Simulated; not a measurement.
**NbC: LAPW beside PAW**

Aim: solve NbC at one geometry with full-potential LAPW, PAW with frozen cores and all-electron PAW on datasets made for the crystal, and see where they agree.

Computed with an electronic-structure code (DFT PBE, scalar-relativistic, unless a step's input says otherwise).

1 further run of the same task is left out (set aside as unsound or not needed).

### 1 The system as given

It takes space group F-43m (No. 216, cubic). Conventional cell: a = 4.840 Å, b = 4.840 Å, c = 4.840 Å, α = 90.00°, β = 90.00°, γ = 90.00°. Nb (site symmetry -43m) has 4 C at 2.10 Å as nearest neighbours. Around C (site symmetry -43m) lie 4 Nb at 2.10 Å.

Coordinates:

```cif
data_structure
_symmetry_space_group_name_H-M 'P 1'
_symmetry_Int_Tables_number 1
_cell_length_a 3.4221
_cell_length_b 3.4221
_cell_length_c 3.4221
_cell_angle_alpha 60.000
_cell_angle_beta 60.000
_cell_angle_gamma 60.000
_cell_volume 28.34
loop_
_atom_site_label
_atom_site_type_symbol
_atom_site_fract_x
_atom_site_fract_y
_atom_site_fract_z
_atom_site_occupancy
Nb1 Nb 0.00000 0.00000 0.00000 1
C1 C 0.25000 0.25000 0.25000 1
```

The structure (zincblende type) was typed from a prototype and relaxed by PAW; whether it is the ground state wasn't tested.

Atoms are numbered in the order of the input: Nb1, C2.

### 2 Full-potential LAPW

input.yaml reads:

```yaml
crystal:
  lattice:
    - [0.0, 2.4197919986, 2.4197919986]
    - [2.4197919986, 0.0, 2.4197919986]
    - [2.4197919986, 2.4197919986, 0.0]
  atoms:
    - { symbol: Nb, position: [0.0, 0.0, 0.0] }
    - { symbol: C, position: [0.25, 0.25, 0.25] }
kpoints:
  mp_grid: { grid: [12, 12, 12] }
  band_path:
    path:
      - [0.0, 0.0, 0.0]
      - [-0.5, -0.5, 0.0]
      - [-0.375, -0.375, 0.25]
      - [-0.375, 0.0, 0.375]
      - [0.0, 0.0, 0.0]
      - [0.0, 0.0, 0.5]
      - [-0.5, -0.25, 0.25]
      - [-0.5, -0.5, 0.0]
    npoints: 8
scf:
  occupations: { method: fermi_dirac, width: 0.05 }
hamiltonian:
  xc: pbe
  pseudopotentials: { kind: all_electron, lapw: { basis_error: 0.0005 } }
output:
  forces: true
  stress: true
  eigenvalues: true
  fatbands: true
  populations: true
  dos: { projected: true, de: 0.2, e_range: [-14, 8] }
```

### 3 PAW with frozen cores

Edit input.yaml of step 2 so:

```diff
@@ -25,3 +25,3 @@
   xc: pbe
-  pseudopotentials: { kind: all_electron, lapw: { basis_error: 0.0005 } }
+  pseudopotentials: { kind: paw }
 output:
@@ -30,4 +30,5 @@
   eigenvalues: true
-  fatbands: true
+  efg: { contact_densities: true }
   populations: true
+  bader: true
   dos: { projected: true, de: 0.2, e_range: [-14, 8] }
```

### 4 All-electron PAW on datasets made for the crystal

Edit input.yaml of step 3 so:

```diff
@@ -25,3 +25,3 @@
   xc: pbe
-  pseudopotentials: { kind: paw }
+  pseudopotentials: { kind: all_electron, datasets: crystal }
 output:
@@ -31,4 +31 @@
   efg: { contact_densities: true }
-  populations: true
-  bader: true
-  dos: { projected: true, de: 0.2, e_range: [-14, 8] }
```

(Steps that only read results are left out.)

Before running it: what results should come out? Wanted: pressure; gap; Bader charges.

**Answer**, as computed:

| quantity | value |
| --- | --- |
| pressure | LAPW 0.00, PAW 0.00, crystal datasets 0.00 GPa |
| gap (LAPW) | none |
| Bader charges (PAW) | Nb1 +1.68, C2 -1.68 e |

**Reading.** The pressure is within half a GPa of zero, so the volume is close to equilibrium at this level. With 37 electrons in the bands of a cell, and no spin, a band must be partly filled: it is a metal at this level. Within 0.3 eV of the Fermi level the largest projected share is Nb 4d (85 %). The projection holds only the free atom's occupied shells (Nb 5s, Nb 4d, C 2s, C 2p in this range). PAW lies less than 0.01 GPa from LAPW in pressure. The price, with the outputs that each input asks for: 38 s for LAPW against 23 s for PAW, about 1.7 to one.

Cost: 3 timed runs behind this (inputs of 2 atoms) took 22 to 38 s of wall time each, on one thread (processor not recorded). The program was a development build.
